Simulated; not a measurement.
## ThCr2Si2-type GdCo2B2

Method: PBE+U (U_eff = 6 eV on Gd 4f), scalar-relativistic; collinear spin; PAW, 420 eV, 10×10×10 k-mesh, Gaussian smearing of 0.05 eV; PAW files: the program's generated set soft_2.

Space group I4/mmm (No. 139). a = 3.558 Å, b = 3.558 Å, c = 9.623 Å, α = 90.00°, β = 90.00°, γ = 90.00°
```csv
atom,site,symmetry,x,y,z
Gd,2a,4/mmm,0.0000,0.0000,0.0000
Co,4d,-4m2,0.0000,0.5000,0.2500
B,4e,4mm,0.0000,0.0000,0.3438
```

The Crystallography Open Database holds a cell of this formula and space group, from which this one stands far in volume, proportions or bonds. The database's entry of this formula in the relaxed cell's space group, I4/mmm, has axes of 3.573 × 3.573 × 9.540 Å and 12.18 Å³/atom (1973), the relaxed one 3.558 × 3.558 × 9.623 Å and 12.18.

Magnetic state: ferromagnetic, site spin moments Gd 7.07 μB.

The cell above was scaled in volume, and shape and atoms were relaxed at each volume within its symmetry. Energies are counted from the cell above.

```csv
V (Å³/atom),ΔE (meV/atom),P from the stress (GPa)
11.512,17.40,8.72
11.694,9.00,6.10
11.938,2.20,2.92
12.182,0.00,0.05
12.425,1.96,-2.57
12.669,7.69,-4.93
13.034,22.62,-8.07
13.400,44.25,-10.78
```

Q: Do the energies and the pressures agree? Compare −ΔE/ΔV between neighbouring points (1 meV/Å³ = 0.1602 GPa) with the mean of their pressures.

A: 
| interval (Å³/atom) | −ΔE/ΔV (GPa) | mean P (GPa) |
| --- | --- | --- |
| 11.51 to 11.69 | 7.4 | 7.4 |
| 11.69 to 11.94 | 4.5 | 4.5 |
| 11.94 to 12.18 | 1.4 | 1.5 |
| 12.18 to 12.43 | -1.3 | -1.3 |
| 12.43 to 12.67 | -3.8 | -3.8 |
| 12.67 to 13.03 | -6.5 | -6.5 |
| 13.03 to 13.40 | -9.5 | -9.4 |
They differ by 0.05 GPa at most.

Q: What do the two routes give for V0, B0 and B0′?

A: A third-order Birch–Murnaghan fit of the energies: V0 = 12.18 Å³/atom, B0 = 137 GPa, B0′ = 3.9. A polynomial of P in ln V, with B = −dP/d ln V at P = 0: V0 = 12.19 Å³/atom, B0 = 137 GPa, B0′ = 4.0.

B0·V0 = 136.7 GPa × 12.18 Å³ = 10.39 eV/atom sets the scale: near the minimum ΔE ≈ ½ B0 V0 x², with x = V/V0 − 1, and a pressure of 1.4 GPa squeezes the volume by about 1 %. At the ends of the curve: x = −5.5 % predicts 15.9 meV/atom and the run gives 17.4; x = +10.0 % predicts 51.7 meV/atom and the run gives 44.2. Compression costs more and expansion less than the parabola says, since the crystal stiffens as it shrinks; B0′ measures that.

No spin–orbit coupling, a notable omission for heavy elements. The run wasn't fully tested for a lower electronic state. Site moments are of spin, integrated over atomic spheres.

The equilibrium volume matches the database entry, but only because a shorter a axis offsets a longer c axis, so the agreement says little about the bonding. With the axes this close, the flagged mismatch probably lies in the boron height, the structure's one free coordinate and one that X-rays fix poorly beside Gd.

At the computed height, the boron atoms facing each other across the Gd layer are too far apart for a B–B single bond. This is the uncollapsed form of the structure, held together mainly by covalent Co 3d–B 2p bonding within the Co–B layers. Those short contacts probably supply much of the resistance to compression behind the bulk modulus of 137 GPa.

The Gd moment of 7.07 μB fits a half-filled 4f shell, as in trivalent Gd, with a small excess that probably comes from 5d polarization. Because only ferromagnetic alignment was computed, the moment shows the local 4f configuration but not the magnetic ground state.

Cost: 8 of the runs behind this (inputs of 5 atoms) needed 39 to 59 s of wall time each (median 46 s), on 4 threads of Arm Neoverse V2. Launch command: `dft run input.yaml --threads 4 --pin off --max-ram 8192MiB --backend cpu --events-out ev --progress --plain --runs-dir out`. The hosts were shared, and the program was a development build.
